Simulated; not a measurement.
## LuAs (PbO-type structure)

Level of theory: DFT, PBE, scalar-relativistic, no spin polarisation; plane waves to 420 eV with PAW datasets, Γ-centred 8×8×10 mesh, 0.05 eV Gaussian smearing. The datasets are the program's generated set soft_2.

```
CELL_PARAMETERS angstrom
5.00441 0.00000 0.00000
0.00000 5.00441 0.00000
0.00000 0.00000 3.48288
ATOMIC_POSITIONS crystal
Lu 0.50000 0.00000 0.43014
Lu 0.00000 0.50000 0.56986
As 0.00000 0.00000 0.00000
As 0.50000 0.50000 0.00000
```

This is a trial structure: such lanthanide and actinide compounds mostly take the rock-salt structure.

The geometry was relaxed with PBE and stays fixed; the gap of the first row includes a band path, the others are on their meshes. A negative pressure means that the level wants a smaller cell.

| level | k-mesh | gap (eV) | P (GPa) | f electrons (Löwdin) | rough cost (core-min) |
| --- | --- | --- | --- | --- | --- |
| PBE | 8×8×10 | metal | 0.0 | 13.99 | – |

Problem. One more run on this cell gave a gap of zero (metallic), a pressure of -1.3 GPa. Which level was it?
A. r²SCAN (8×8×10, 500 eV)
B. LDA (8×8×10)
C. PBEsol (8×8×10)

Solution. A.

Problem. One more run on this cell gave a gap of zero (metallic), a pressure of -6.5 GPa. Which level was it?
A. LDA (8×8×10)
B. r²SCAN (8×8×10, 500 eV)
C. PBEsol (8×8×10)

Solution. A.

The levels offered and not asked for:
| level | k-mesh | gap (eV) | P (GPa) | f electrons (Löwdin) | rough cost (core-min) |
| --- | --- | --- | --- | --- | --- |
| PBEsol | 8×8×10 | metal | -3.8 | 13.99 | 0.6 |

**Why the levels differ.**

To first order a pressure P at this geometry moves the equilibrium volume by ΔV/V ≈ P/B0, with B0 = 72 GPa from PBE's equation of state: r²SCAN −1.34/72.4 = −1.8 %, about 21.4 Å³/atom; PBEsol −3.76/72.4 = −5.2 %, about 20.7 Å³/atom; LDA −6.50/72.4 = −9.0 %, about 19.9 Å³/atom (from 21.81). These are estimates, not relaxations, and those over 6 % overshoot where the cell shrinks, since it stiffens.

The pressures rise from LDA over PBEsol to PBE. The gradient terms favour an uneven density and so weaken the binding; PBEsol's are smaller than PBE's, and LDA has none.

No row holds spin–orbit coupling, which matters for elements this heavy.

Pressures are a third of the stress tensor's trace; costs are rough, on shared cores (Arm Neoverse V2).
